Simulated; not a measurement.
# Cu (diamond type): a single-point run

Aim: a sound single-point run of Cu (diamond type). The structure is shown as the input types it.

Program: an electronic-structure code. Level of theory: DFT, PBE, all-electron LAPW, scalar-relativistic. These are calculated values, not measurements.

### 1 The starting structure

The structure is cubic, space group Fd-3m (No. 227). Conventional cell: a = 4.249 Å, b = 4.249 Å, c = 4.249 Å, α = 90.00°, β = 90.00°, γ = 90.00°. Cu (site symmetry -43m) is surrounded by 4 Cu at 1.84 Å.

Structure file:

```cif
data_structure
_symmetry_space_group_name_H-M 'Fd-3m:1'
_symmetry_Int_Tables_number 227
_cell_length_a 4.2491
_cell_length_b 4.2491
_cell_length_c 4.2491
_cell_angle_alpha 90.000
_cell_angle_beta 90.000
_cell_angle_gamma 90.000
_cell_volume 76.71
loop_
_atom_site_label
_atom_site_type_symbol
_atom_site_symmetry_multiplicity
_atom_site_Wyckoff_symbol
_atom_site_fract_x
_atom_site_fract_y
_atom_site_fract_z
_atom_site_occupancy
Cu1 Cu 8 b 0.00000 0.50000 0.00000 1
```

### 2 Input and run

input.yaml reads:

```yaml
crystal:
  lattice:
    - [0.0, 2.124532075, 2.124532075]
    - [2.124532075, 0.0, 2.124532075]
    - [2.124532075, 2.124532075, 0.0]
  atoms:
    - { symbol: Cu, position: [-0.125, -0.125, -0.125] }
    - { symbol: Cu, position: [0.125, 0.125, 0.125] }
kpoints:
  mp_grid: { grid: [13, 13, 13] }
scf:
  occupations: { method: fermi_dirac, width: 0.08 }
  max_iter: 2
hamiltonian:
  xc: pbe
  pseudopotentials: { kind: all_electron, lapw: { basis_error: 0.001 } }
output:
  forces: true
  stress: true
  eigenvalues: true
  populations: true
```

Started as:

```
dft run input.yaml --threads 1 --pin off --max-ram 2048MiB --backend cpu --events-out ev --progress --plain --runs-dir out
```

The program printed:

```text
Cu: projections on atomic orbitals take those of the free atom 1s2 2s2 2p6 3s2 3p6 3d10 4s1, of charge +0.00 (hamiltonian.pseudopotentials.projection_atoms)
LAPW: plane waves up to 12.800 Å⁻¹, error target 1.0e-3 eV per atom; small_component_spin mean_spin; Cu in spheres of 0.920 Å, 19 of its electrons in bands, Dirac shells []
Engine: dft
Pseudopotentials: kind: all_electron
Pseudopotential: Cu, LAPW, valence charge 19, Koelling and Harmon's equation, gaussian nucleus
Functional definition: PBE
  parameter kappa = 0.804
  parameter beta = 0.06672455060314922
  exchange = pbe_x(kappa = kappa, mu = beta*pi^2/3)
  correlation = pbe_c(beta = beta)
Crystal: 2 atoms, lattice volume = 19.179 Å³
Basis set: ecut = 624.2158173823984 eV, 645 PW (Γ), exchange–correlation at level 2
Bands: 23, of which v1, the nominal top of the filled ones, is band 19 counted from 1 (18 counted from 0)
Symmetry: 48 space group operations
Space group: Fd-3m (ITA 227), of the structure as read, at distance tolerance 2.7e-5 Å
k-points: 84 of 2197
Non-local potential: Cu, projectors of the file, none
Initial density: superposition of atomic densities (chi_scale 0.1, normalization cell)
Initial wavefunctions: plane waves of lowest kinetic energy (no species holds an atomic orbital)
Functional: x = pbe(κ = 0.804, μ = 0.2195149727645171), c = pbe(β = 0.06672455060314922)
iter 1 solved again at ethr=2.63e-3 eV; its pass at ethr=1.00e-1 eV (dr2=1.00e0 eV) is discarded
SCF iter   1: F=—  HF=-90061.080203 eV  |F-HF|=—  |Δ(HF+E_count)|=         —  Δρ=8.52e-2  dr2=1.00e0  ethr=2.63e-3  ⟨swp⟩=2.0  Hψ=12415  notcnv=0
preconditioner: auto → Kerker (q_TF=auto, 3.058 Å⁻¹)  [metal: Δε(μ)=0.056 eV  Ē_g=11.974 eV  σ=0.080 eV  W_gap=0.17  n_scr=14 (ndim 8)  ℏωp=39.8 eV  f_vac=0.000  D(μ)=0.54/eV (n_scr^D=0)]
iter 2 solved again at ethr=1.38e-4 eV; its pass at ethr=2.63e-3 eV (dr2=5.23e-2 eV) is discarded
SCF iter   2: F=—  HF=-90060.840346 eV  |F-HF|=—  |Δ(HF+E_count)|=   2.40e-1  Δρ=2.35e-2  dr2=5.24e-2  ethr=1.38e-4  ⟨swp⟩=2.0  Hψ=10374  notcnv=0
Error: did not converge after 2 iterations: onsite_residual = 3.05e0 (threshold 1.00e-7), under the density mixer `msr1`, which `scf.mixing.algorithm: auto` chose by the deck's other keys (type `scf.mixing.algorithm: msr1` to keep it); raise `scf.max_iter`, which need not help a stalled SCF, or adjust the mixing (`scf.mixing`) or, under a smearing, its width (`scf.occupations.width`, in either direction: another width is another result); this SCF holds its density and magnetisation to the symmetry operations that it keeps, and cannot end on a state that breaks one of them: if the state sought breaks one, re-run with `crystal.symmetry.detect: false`, without `crystal.symmetry.time_reversal: true`, on a non-collinear deck whose state breaks time reversal, with `crystal.symmetry.time_reversal: false` beside it (there exact exchange or a DFT+U term alone can polarise the run; a magnetic state wants starting moments), where the deck allows it (that run may end on another state, and need not converge either) — the other mixer that `auto` picks from is left to try (`scf.mixing.algorithm: broyden`); it can need more iterations, either can converge an SCF that the other leaves open, and the two can end on different states; the input reference at `scf.mixing.algorithm` says more, and from which start to try it
```

Wall time 8.4 s (1 thread of Arm Neoverse V1, shared host); peak memory 0.42 GiB.

### 3 What went wrong

The SCF did not converge in 2 cycles. The density residual dr2 fell from 1 to 0.0524 eV (threshold 1.0e-7) and was still falling. The test that failed last is that of the onsite residual, at 3.05. Its numbers are not properties of the system.

In the input, scf.max_iter is 2. The limit on iterations ended the loop before it was done.

What to do: delete scf.max_iter (the default then holds).

### 4 Again, with the input mended

Changes to input.yaml since step 2:

```diff
@@ -12,3 +12,2 @@
   occupations: { method: fermi_dirac, width: 0.08 }
-  max_iter: 2
 hamiltonian:
```

Started as:

```
dft run input.yaml --threads 1 --pin off --max-ram 2048MiB --backend cpu --events-out ev --progress --plain --runs-dir out
```

From the output:

```text
[...]
Basis set: ecut = 624.2158173823984 eV, 645 PW (Γ), exchange–correlation at level 2
[...]
k-points: 84 of 2197
[...]
SCF iter   1: F=—  HF=-90061.080203 eV  |F-HF|=—  |Δ(HF+E_count)|=         —  Δρ=8.52e-2  dr2=1.00e0  ethr=2.63e-3  ⟨swp⟩=2.0  Hψ=12415  notcnv=0
preconditioner: auto → Kerker (q_TF=auto, 3.058 Å⁻¹)  [metal: Δε(μ)=0.056 eV  Ē_g=11.974 eV  σ=0.080 eV  W_gap=0.17  n_scr=14 (ndim 8)  ℏωp=39.8 eV  f_vac=0.000  D(μ)=0.54/eV (n_scr^D=0)]
[...]
SCF iter   2: F=—  HF=-90060.840346 eV  |F-HF|=—  |Δ(HF+E_count)|=   2.40e-1  Δρ=2.35e-2  dr2=5.24e-2  ethr=1.38e-4  ⟨swp⟩=2.0  Hψ=10374  notcnv=0
[...]
SCF iter   7: F=—  HF=-90060.185552 eV  |F-HF|=—  |Δ(HF+E_count)|=   7.03e-6  Δρ=7.64e-5  dr2=1.09e-6  ethr=4.00e-8  ⟨swp⟩=2.8  Hψ=5556  notcnv=0
SCF iter   8: F=-90060.185551 eV  HF=-90060.185551 eV  |F-HF|=4.48e-8  |Δ(HF+E_count)|=   1.99e-7  Δρ=1.40e-5  dr2=3.37e-8  ethr=2.88e-9  ⟨swp⟩=2.3  Hψ=5505  notcnv=0
[...]
SCF converged after 8 iterations
Free energy (F): -90060.185551 eV
[...]
E sigma→0 (E₀):  -90060.179997 eV
[...]
Fermi energy:    22.209213 eV
[...]
  P = ⅓ Tr σ = 205.5222 GPa (2055.222 kbar)
[...]
```

Run time: 28 s. Hardware: 1 thread of Arm Neoverse V1, shared host; peak memory 0.45 GiB.

Residuals of both tries. The quantity is the density residual dr2, in eV.

```tsv
cycle	first try	second try
1	1	1
2	0.0524	0.0524
3	-	0.0725
4	-	0.0112
5	-	3.9e-4
6	-	1.5e-5
7	-	1.1e-6
8	-	3.4e-8
```

### 5 Results

```
       quantity                        value
      first try  not converged, 2 SCF cycles
          cause  too low a cap on iterations
     second try      converged, 8 SCF cycles
   total energy               -90060.1856 eV
       pressure                   205.52 GPa
gap on the mesh    none (metal on this mesh)
  largest force                   0.000 eV/Å
```

With the input mended the run converges in 8 SCF cycles. The structure is not at rest: the sound run finds 206 GPa, so these are no properties of the relaxed crystal. 
